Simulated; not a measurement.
**Notes on CaSi**

```yaml
crystal:
  lattice:
    - [3.97377, 0.01131, 0.00611]
    - [1.97198, -5.30496, -0.00453]
    - [-0.00608, -0.00573, -3.96481]
  atoms:
    - { symbol: Ca, position: [0.65709, 0.70830, 0.71256] }
    - { symbol: Ca, position: [0.39009, 0.27988, 0.18478] }
    - { symbol: Si, position: [0.88970, 0.15570, 0.75449] }
    - { symbol: Si, position: [0.10480, 0.83696, 0.26878] }
```

Single point with r2SCAN, no spin polarisation. Cutoff 500 eV, PAW datasets, 5×4×5 (shifted by 0.5, 0.5, 0.5 steps) k mesh, fermi-dirac filling (width 0.1 eV).

Task: What is the formation energy?

Result: -0.26 eV an atom against the elements' usual phases (free molecules for gases, crystals otherwise, with no correction for O₂ or N₂), so it is bound against them; other compounds may still compete. Relaxing would lower it.

Task: What does the stress say?

Result: The pressure is 10.4 GPa (compression positive), so with the atoms held at these fractions the cell would first expand; the forces are large, so a full relaxation may end otherwise. The principal stresses 4.5, 6.6, 20.1 GPa differ, so its shape would change too.

Task: Which element gives electrons and which takes them?

Result: Bader charges in e: Ca +1.26, Si -1.26. In the mean Ca gives up most and Si takes most.

Task: Is there a gap?

Result: It is a metal, with about 1.6 states/eV a cell as the mean within 0.25 eV of the Fermi level.

Task: Where is the largest force?

Result: The largest is on Si3: 3.15 eV/Å, components (1.77, 2.05, 1.60). It makes 154° with the line to a nearest neighbour, Ca2 at 2.53 Å, pointing away from it.

Origin: a known structure type with other elements, at an estimated volume, so it need not be a known compound. Caveats: the k mesh is coarse if the cell is a metal; atoms or cell far from equilibrium.

Time and hardware: the run behind this (4 atoms in its input) took 48 s (wall time) on one thread (processor not recorded). The program was a development build.
